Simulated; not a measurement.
The calculation used DFT PBE, scalar-relativistic, plane waves, PAW. Settings: cutoff 420 eV, Γ-centred meshes spaced at most about 0.3 Å⁻¹, and about 0.25 Å⁻¹ or finer for metals (2π included), Gaussian smearing. No spin polarisation.

These are static total energies at zero pressure.

Two relaxed structures of BeZn2S2O:

A. Space group P6/mmm (No. 191), hexagonal, a = 4.472 Å, c = 4.673 Å. Be is surrounded by 2 O at 2.34 Å and 6 S at 2.58 Å; around Zn lie 2 S at 2.34 Å, 3 Zn at 2.58 Å and 3 O at 2.58 Å; S is surrounded by 2 Zn at 2.34 Å, 3 S at 2.58 Å and 3 Be at 2.58 Å; O is surrounded by 2 Be at 2.34 Å and 6 Zn at 2.58 Å.

B. Space group P-4m2 (No. 115), tetragonal, a = 3.990 Å, c = 6.897 Å. Around Be lie 4 S at 2.07 Å; Zn has 1 S at 2.68 Å and 4 Zn at 2.86 Å; S has 2 Be at 2.07 Å, 2 O at 2.07 Å and 1 Zn at 2.68 Å; around O lie 4 S at 2.07 Å.

Question: Which is lower in energy, and by how much?

Answer: A is lower, by 47 meV/atom. A has space group P6/mmm (No. 191), 13.5 Å³/atom and no gap on its mesh; B has space group P-4m2 (No. 115), 18.3 Å³/atom and no gap. The shortest distance is 2.34 Å (Be–O and Zn–S) in A and 2.07 Å (Be–S and S–O) in B. The denser one is the lower, and pressure would at first widen the difference. Both come from invented guesses. The lowest form computed isn't among them: it has space group P4/mmm (No. 123), 24.4 Å³/atom and lies 248 meV/atom below the best shown.

The zero gap of P-4m2 may come from the functional, which often closes small gaps. Cells relaxed within their symmetry can be saddle points. Some types were kept out of the candidates beforehand, so the set may lack a known form.
